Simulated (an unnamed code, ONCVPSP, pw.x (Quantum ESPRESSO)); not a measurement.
From atom to crystal: ONCV potential for Os (Z = 76)

| Quantity | Value |
| --- | --- |
| Element | Os (Z = 76) |
| Generator | ONCVPSP 4.0.1.1 (patched build) |
| Type | optimised norm-conserving Vanderbilt (ONCV) |
| Functional | PBEsol |
| Relativity | scalar-relativistic |
| Frozen core | [Kr] 4d10 4f14 |
| Valence charge | 16 |
| Reference configuration | 5s2 5p6 5d6 6s1.75 (charge +0.25) |
| Partial waves | 5s+6s: rc 1.90 bohr, ncon 4, nbas 7, qcut 7.2 1/bohr, 2 projectors; 5p: rc 1.50 bohr, ncon 4, nbas 8, qcut 10.6 1/bohr, 2 projectors, debl 3 Ha; 5d: rc 1.34 bohr, ncon 3, nbas 8, qcut 7 1/bohr, 2 projectors, debl 1 Ha |
| Local potential | polynomial inside 1.34 bohr (lpopt 3, dvloc0 2 Ha) |
| Core correction | none |

Atomic tests: cutoffs needed: 34 Ha and 41 Ha (the cutoffs (Ha) at which the residual kinetic energy of the hardest occupied pseudo-wave falls to 1 and 0.1 mHa per electron); ghost test: no bound ghost flagged; no localised positive-energy state flagged; largest excitation error: -13 meV (all-electron minus pseudo) for 5s2 5p6 5d6 6s0, out of 4 test configurations.

Crystal test: bcc Os in pw.x 7.5, no spin, 15³ k-points, Fermi–Dirac smearing 0.01 Ry, cutoffs 95/380 Ry. The reference is all-electron LAPW (unnamed code) with the same functional, mesh and smearing; V0 and B0 come from Birch–Murnaghan fits to the pressures at five volumes. Errors are pseudo minus all-electron; Δ is the rms difference of the E(V) curves that follow from these fits, minima aligned, over ±6 % about the mean V0. Mesh and smearing are coarse, so the numbers serve the comparison and aren't converged zero-temperature values; the lattice is a test structure that the element need not adopt.

All-electron: a0 = 3.063 Å (V0 = 14.37 Å³/atom), B0 = 379.8 GPa.

How far does the potential miss the all-electron equation of state?

mean pressure error (GPa): -3.20; a0 (Å): 3.054; a0 error (%): -0.28; B0 error (%): +0.5; Δ (meV/atom): 10.0.

```
V (Å³/atom)  P all-electron (GPa)  P pseudo (GPa)
     13.631                 22.64           18.75
     13.989                 10.78            7.28
     14.348                  0.50           -2.66
     14.707                 -8.41          -11.25
     15.065                -16.11          -18.69
```

At the middle volume, how do free energy and pressure move when the wave cutoff is lowered (ecutrho kept at four times it)?

```json
{"cutoff (Ry)": "43", "shift of F (meV/atom)": "+4033.5", "shift of P (GPa)": "-119.73"}
{"cutoff (Ry)": "57", "shift of F (meV/atom)": "+853.1", "shift of P (GPa)": "-45.49"}
{"cutoff (Ry)": "76", "shift of F (meV/atom)": "+49.5", "shift of P (GPa)": "-4.71"}
```

Input at the middle volume:

```
&control
  calculation='scf', prefix='x', pseudo_dir='./', outdir='./tmp', tstress=.true., disk_io='none'
/
&system
  ibrav=0, nat=1, ntyp=1, ecutwfc=95, ecutrho=380, nbnd=16,
  occupations='smearing', smearing='fd', degauss=0.01
/
&electrons
  conv_thr=1e-09, mixing_beta=0.4, electron_maxstep=70
/
ATOMIC_SPECIES
Os 1.0 Os.UPF
CELL_PARAMETERS angstrom
  -1.53077182 1.53077182 1.53077182
  1.53077182 -1.53077182 1.53077182
  1.53077182 1.53077182 -1.53077182
ATOMIC_POSITIONS crystal
Os 0.0000 0.0000 0.0000
K_POINTS automatic
15 15 15 0 0 0
```

```bash
pw.x < Os.scf.in > Os.scf.out
```

Lines of the output:

```
Message from routine setup:
     using ibrav=0 with symmetry is DISCOURAGED, use correct ibrav instead
     lattice parameter (alat)  =       5.0104  a.u.
     unit-cell volume          =      96.8251 (a.u.)^3
     number of electrons       =        16.00
     number of Kohn-Sham states=           16
     kinetic-energy cutoff     =      95.0000  Ry
     charge density cutoff     =     380.0000  Ry
     scf convergence threshold =      1.0E-09
     Exchange-correlation= PBESOL
     number of k points=   120  Fermi-Dirac smearing, width (Ry)=  0.0100
     iteration #  1     ecut=    95.00 Ry     beta= 0.40
     total energy              =    -184.08861722 Ry
     estimated scf accuracy    <       0.12375688 Ry
     iteration #  2     ecut=    95.00 Ry     beta= 0.40
     total energy              =    -184.09851607 Ry
     estimated scf accuracy    <       0.00798542 Ry
     iteration #  3     ecut=    95.00 Ry     beta= 0.40
     total energy              =    -184.10012571 Ry
     estimated scf accuracy    <       0.00029189 Ry
     iteration #  4     ecut=    95.00 Ry     beta= 0.40
     total energy              =    -184.10013368 Ry
     estimated scf accuracy    <       0.00002632 Ry
     iteration #  5     ecut=    95.00 Ry     beta= 0.40
     total energy              =    -184.10013916 Ry
     estimated scf accuracy    <       0.00000019 Ry
     iteration #  6     ecut=    95.00 Ry     beta= 0.40
     total energy              =    -184.10013921 Ry
     estimated scf accuracy    <       0.00000002 Ry
     iteration #  7     ecut=    95.00 Ry     beta= 0.40
     total energy              =    -184.10013921 Ry
     estimated scf accuracy    <          1.6E-09 Ry
     iteration #  8     ecut=    95.00 Ry     beta= 0.40
     the Fermi energy is    25.5027 ev
!    total energy              =    -184.10013921 Ry
     estimated scf accuracy    <          9.0E-12 Ry
     smearing contrib. (-TS)   =      -0.00594329 Ry
     The total energy is F=E-TS. E is the sum of the following terms:
     one-electron contribution =     -27.58604428 Ry
     hartree contribution      =      23.43750987 Ry
     xc contribution           =     -18.91426490 Ry
     ewald contribution        =    -161.03139660 Ry
     convergence has been achieved in   8 iterations
          total   stress  (Ry/bohr**3)                   (kbar)     P=      -26.56
     Message from routine punch:
     Nothing written, as per user request (disk_io='none')
```

The run at the middle volume (120 k-points, 8 iterations) took about 21 s on one core of a shared host (Intel(R) Xeon(R) Platinum 8488C, 96 threads, 744 GiB, load 50).
